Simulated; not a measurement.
input.yaml

```yaml
crystal:
  lattice:
    - [4.9309046446, 0.0, 0.0]
    - [0.0, 4.9309046446, 0.0]
    - [0.0, 0.0, 4.9309046446]
  atoms:
    - { symbol: Si, position: [1.0, 0.0, 0.0] }
    - { symbol: Si, position: [0.5, 0.5, 0.5] }
    - { symbol: Si, position: [0.25, 0.0, 0.5] }
    - { symbol: Si, position: [0.75, 0.0, 0.5] }
    - { symbol: Si, position: [0.5, 0.25, 1.0] }
    - { symbol: Si, position: [0.5, 0.75, 1.0] }
    - { symbol: Si, position: [0.0, 0.5, 0.25] }
    - { symbol: Si, position: [0.0, 0.5, 0.75] }
hamiltonian:
  xc: revpbe
  pseudopotentials:
    kind: paw
    paw:
      Si: "pseudopotentials/Si.paw"
basis:
  ecutwfc: 420
  fft_grid_basis: typed
kpoints:
  mp_grid: { grid: [7, 7, 7], shift: [0, 0, 0] }
magnetization:
  spin_polarized: false
scf:
  occupations: { method: fermi_dirac, width: 0.1 }
output:
  write_density: true
  write_potential: true
  elf: true
  volumetric_format: npy
```

Terminal output

```
Engine: dft, aarch64-unknown-linux-gnu
Pseudopotentials: kind: paw
Pseudopotential: Si, paw, valence charge 4, recommended cutoff 420 eV (normal) 
Functional definition: revPBE
  parameter kappa = 1.245
  parameter beta = 0.06672455060314922
  exchange = pbe_x(kappa = kappa, mu = beta*pi^2/3)
  correlation = pbe_c(beta = beta)
Crystal: 8 atoms, lattice volume = 119.889 Å³
Basis set: ecut = 420 eV, 2325 PW (Γ)
Bands: 24, of which v1, the nominal top of the filled ones, is band 16 counted from 1 (15 counted from 0)
Symmetry: 48 space group operations
Space group: Pm-3n (ITA 223), of the structure as read, at distance tolerance 4.9e-5 Å
k-points: 20 of 343
Non-local potential: Si, projectors of the file, l = 0: 2, l = 1: 2, l = 2: 2
PAW form: soft (Blöchl's): semilocal exchange-correlation on the pseudo side does not see the compensation charge
PAW frozen core: Si, regenerated for the run's functional, and the local potential with it (the file was generated under x = pbe(κ = 0.804, μ = 0.2195149727645171), c = pbe(β = 0.06672455060314922))
PAW one-centre angular grid: Si, 110 points (default); XC on 64 Gauss nodes
Initial density: superposition of atomic densities (neutral atoms: chi_scale 0, normalization atom), corrected by the library's trained network
Initial wavefunctions: pseudopotential atomic-orbital guess
Functional: x = revpbe(κ = 1.245, μ = 0.2195149727645171), c = pbe(β = 0.06672455060314922)
SCF iter   1: F=—  HF=-5099.402313 eV  |F-HF|=—  |Δ(HF+E_count)|=         —  Δρ=2.81e-3  dr2=8.97e-3  ethr=1.77e-3  ⟨swp⟩=6.2  Hψ=2589  notcnv=0
SCF iter   2: F=—  HF=-5099.401265 eV  |F-HF|=—  |Δ(HF+E_count)|=   1.05e-3  Δρ=1.78e-3  dr2=3.73e-3  ethr=2.80e-5  ⟨swp⟩=1.4  Hψ=650  notcnv=0
SCF iter   3: F=—  HF=-5099.400226 eV  |F-HF|=—  |Δ(HF+E_count)|=   1.04e-3  Δρ=1.14e-4  dr2=6.55e-6  ethr=1.16e-5  ⟨swp⟩=2.1  Hψ=818  notcnv=0
SCF iter   4: F=—  HF=-5099.400232 eV  |F-HF|=—  |Δ(HF+E_count)|=   5.60e-6  Δρ=2.35e-5  dr2=6.25e-7  ethr=2.05e-8  ⟨swp⟩=2.0  Hψ=818  notcnv=0
iter 5 did not close the SCF: its close was put off for the readings that it lacked (scf_convergence_deferred on its scf_iter line)
SCF iter   5: F=-5099.400232 eV  HF=-5099.400232 eV  |F-HF|=5.22e-10  |Δ(HF+E_count)|=   9.06e-8  Δρ=4.03e-6  dr2=1.15e-8  ethr=1.95e-9  ⟨swp⟩=2.1  Hψ=831  notcnv=0
SCF iter   6: F=-5099.400232 eV  HF=-5099.400232 eV  |F-HF|=1.46e-11  |Δ(HF+E_count)|=   1.26e-9  Δρ=4.28e-7  dr2=1.74e-10  ethr=3.58e-11  ⟨swp⟩=1.3  Hψ=1479  notcnv=0
SCF 1 converged in 6 iterations: F = -5099.400232 eV  dr2 = 1.74e-10
SCF converged after 6 iterations
Free energy (F): -5099.400232 eV
Harris-Foulkes:  -5099.400232 eV  (|F-HF|=1.46e-11)
Internal energy: -5099.300019 eV  (E = F + TS)
E sigma→0 (E₀):  -5099.350125 eV
Entropy (-TS):   -0.100213 eV (-12.527 meV/atom)
Fermi energy:    10.344713 eV
--- Per-component energies (eV) ---
  E_band       = 150.752857
  E_kinetic    = 323.087950
  E_local      = 10.417627  (includes V_loc(G=0)·N_el)
  E_nonlocal   = 199.695915
  E_hartree    = 4.921664
  E_xc         = -446.804927
  E_vxc        = -379.626076  (∫ρ·V_xc dr)
  E_paw        = -4113.287620  (= ΣΔE_a)
  E_vpaw       = -12.665962  (= ΣTr[D̂ρ^β])
  E_aug_tail   = 0.000062  (compensation charges beyond the density's cutoff)
  E_ewald      = -1077.178967
  E_core_change = -0.151723  (= ΣΔE_core)
  E_smearing   = -0.100213  (= −TS)
  E_closure    = 0.000000  (closes the sum)
  Σ components = -5099.400232   (vs F -5099.400232, Δ=0.00e0)
--- Band table (eV; the first three rows and the last of 20) ---
  k-point 0: bands = ["-3.8489", "1.5034", "1.5034", "1.5669", "2.6048", "2.6048", "2.6048", "6.4263", "6.4263", "7.4493", "7.5392", "7.5392", "7.5392", "8.2030", "8.2030", "8.2030", "8.8586", "8.8586", "8.8586", "11.2342", "13.3656", "13.3656", "13.3656", "13.5178"]
  k-point 1: bands = ["-3.7273", "0.4325", "1.6210", "1.6646", "2.7218", "2.7218", "3.9060", "5.6047", "5.6982", "6.7294", "6.7294", "6.9375", "8.0239", "8.0239", "8.9729", "9.0976", "9.2238", "10.1651", "10.1651", "10.6011", "12.0184", "12.0184", "12.7088", "14.3291"]
  k-point 2: bands = ["-3.3631", "-0.8443", "1.9721", "2.0185", "3.0719", "3.0719", "4.3818", "4.4896", "5.5188", "5.5188", "5.8957", "7.2170", "8.3325", "8.3325", "9.3150", "9.5000", "10.7480", "10.7480", "10.9699", "11.0717", "11.6364", "12.0749", "12.0749", "13.0749"]
  k-point 19: bands = ["-0.5935", "0.2274", "0.2274", "0.2649", "1.0526", "1.0526", "1.1040", "1.8955", "10.0272", "10.0272", "10.1130", "10.6404", "10.6404", "10.7835", "10.7835", "11.0978", "11.1884", "11.6564", "11.7508", "11.7508", "12.3861", "12.4931", "12.4931", "12.9322"]
```

Launched by

```sh
dft run input.yaml --threads 4 --pin off --max-ram 8192MiB --backend cpu --events-out ev --progress --plain --runs-dir out
```

On 4 threads of Arm Neoverse V2 (shared host) this took about 0.95 s of wall time and 3.3 s of CPU time, with 0.39 GiB at the peak.
